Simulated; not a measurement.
ZnCd5Te6 (P-4m2)

Level of theory: DFT PBE, scalar-relativistic, plane waves, PAW.

Cutoff 420 eV; k points 6×6×2 on the computed 12-atom cell (Γ-centred); Gaussian smearing, width 0.02 eV; no spin polarisation.

The structure is relaxed at this level of theory with its symmetry kept, and needn't be the ground state of this composition.

Space group P-4m2 (No. 115), tetragonal, a = 4.622 Å, c = 19.690 Å. Zn is surrounded by 4 Te at 2.72 Å; around Cd on a site of symmetry 2mm lie 4 Te at 2.86 Å; around Cd on a second site of symmetry 2mm lie 4 Te at 2.86 Å; Cd on a site of symmetry -4m2 has 4 Te at 2.86 Å; around Te on its first site lie 2 Zn at 2.72 Å and 2 Cd at 2.86 Å; Te on its second site has 4 Cd at 2.86 Å; 1 more site not described.

```json
{
  "Volume per atom": "236.6 bohr³",
  "Formation energy from the elements' standard states (uncorrected)": "-0.458 eV/atom",
  "Kohn–Sham band gap": "0.62 eV",
  "Orbital (Löwdin) character of the top 1 eV of the valence band": "Te 5p 92 %, unprojected 4 %",
  "Orbital (Löwdin) character of the lowest 1 eV of the conduction band": "Cd 5s 43 %, Te 5p 27 %, Te 5s 16 %, Zn 4s 10 %, unprojected 4 %"
}
```

Spin-orbit coupling is left out, which matters for the bands of heavy elements.

The cell was found from a structure generator's guess, not taken from experiment. Kohn–Sham gaps at this level usually fall short of measured ones. Löwdin shares on free-atom orbitals overweight diffuse shells in the empty bands.

Wall-clock times with 12 atoms in the input, where recorded: PBE cell relaxation, 81 s; PBE single point, 4.4 min. They ran on 4 threads of Arm Neoverse V1. Launch command: `dft run input.yaml --threads 4 --pin off --max-ram 8192MiB --backend cpu --events-out ev --progress --plain --runs-dir out`. This isn't a like-for-like benchmark. The hosts were shared, and the program was a development build.
